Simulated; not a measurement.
# La3InN: energy above given cell and pressure against volume ratio

Plane-wave density functional theory, PAW datasets, Gaussian smearing 0.05 eV: equation of state, the given zero-pressure cell scaled in volume with shape and atoms relaxed. The results are calculated, by an electronic-structure code.

The cell before it is scaled or strained (space group Pm-3m, No. 221):
```
La3InN
1.0
      4.9991     0.0000     0.0000
      0.0000     4.9991     0.0000
      0.0000     0.0000     4.9991
La In N
3 1 1
Direct
  0.00000 0.50000 0.50000
  0.50000 0.00000 0.50000
  0.50000 0.50000 0.00000
  0.00000 0.00000 0.00000
  0.50000 0.50000 0.50000
```

Settings of every row: functional PBEsol; exact exchange fraction 0; fraction rule fixed; exchange screening 0 Å⁻¹; dispersion D3(BJ); spin treatment none; moment partition spheres; spin axis none; wave cutoff 420 eV; k mesh 6x6x6.

Atom hubbard u: 0 on all atoms.

Limits: no spin-orbit coupling, which matters for these elements.

| row | volume ratio | V (Å³/atom) | energy above given cell (meV per atom) | pressure (GPa) |
| --- | --- | --- | --- | --- |
| 1 | 0.96 | 23.987 | 10.59 | 3.48 |
| 2 | 0.98 | 24.487 | 2.57 | 1.67 |
| 3 | 1 | 24.986 | 0 | 0.02 |
| 4 | 1.02 | 25.486 | 2.35 | -1.47 |
| 5 | 1.04 | 25.986 | ? | ? |

Question: what energy above given cell and pressure should row 5 give?

Worked fit of energy above given cell. Take u = (V_r/V)^(2/3) − 1 with V_r = 24.736 Å³ an atom, which is twice the finite (Eulerian) strain; such expansions in the strain, on which the Birch-Murnaghan equation of state is built, carry the rest volume and the bulk modulus. The shown rows have u = 0.02071, 0.00677, -0.00668, -0.01972. Least squares give energy above given cell = 0.642 + 189.92 × u + 14022.7 × u² meV per atom; a straight line predicts inner rows, each left out in turn, worse (root mean square 3.6 against 0.0015 meV per atom). All shown rows lie on it to the printed digit. Its lowest point lies at u = -0.0068, or V = 24.99 Å³ an atom, and the curvature there gives the bulk modulus with shape and atoms relaxed, B = (4/9)(1 + u)² E″(u)/V = 78.8 GPa. The withheld row has u = -0.03233, so the fit gives 0.642 + 189.92 × (-0.03233) + 14022.7 × (-0.03233)² = 9.16 meV per atom.

The calculation gave 9.11 meV per atom. The fit lies 0.05 meV per atom (0.47 % of the column's range) above it; its largest miss of a shown row is 0.00 meV per atom. This row lies beyond the range of the fit.

Worked fit of pressure. Take u = (V_r/V)^(2/3) − 1 with V_r = 24.736 Å³ an atom, which is twice the finite (Eulerian) strain; such expansions in the strain, on which the Birch-Murnaghan equation of state is built, carry the rest volume and the bulk modulus. The shown rows have u = 0.02071, 0.00677, -0.00668, -0.01972. Least squares give pressure = 0.827 + 122.2 × u + 288.5 × u² GPa; a straight line predicts inner rows, each left out in turn, worse (root mean square 0.075 against 0.0068 GPa). All shown rows lie on it to the printed digit. The pressure vanishes at u = -0.0069, or V = 24.99 Å³ an atom, and there the bulk modulus with shape and atoms relaxed is B = −V dP/dV = (2/3)(1 + u) dP/du = 78.3 GPa. The withheld row has u = -0.03233, so the fit gives 0.827 + 122.2 × (-0.03233) + 288.5 × (-0.03233)² = -2.82 GPa.

The calculation gave -2.81 GPa. The fit lies 0.01 GPa (0.16 % of the column's range) below it, one unit of the last digit. This row lies beyond the range of the fit.

Time and hardware: 5 of the runs behind this (inputs of 5 atoms) needed 1.1 to 1.6 s of wall time each (median 1.1 s), on 8 threads of Arm Neoverse V1. Launch command: `dft run input.yaml --threads 8 --pin off --max-ram 12288MiB --backend cpu --events-out ev --progress --plain --runs-dir out`. The hosts were shared, and the program was a development build.
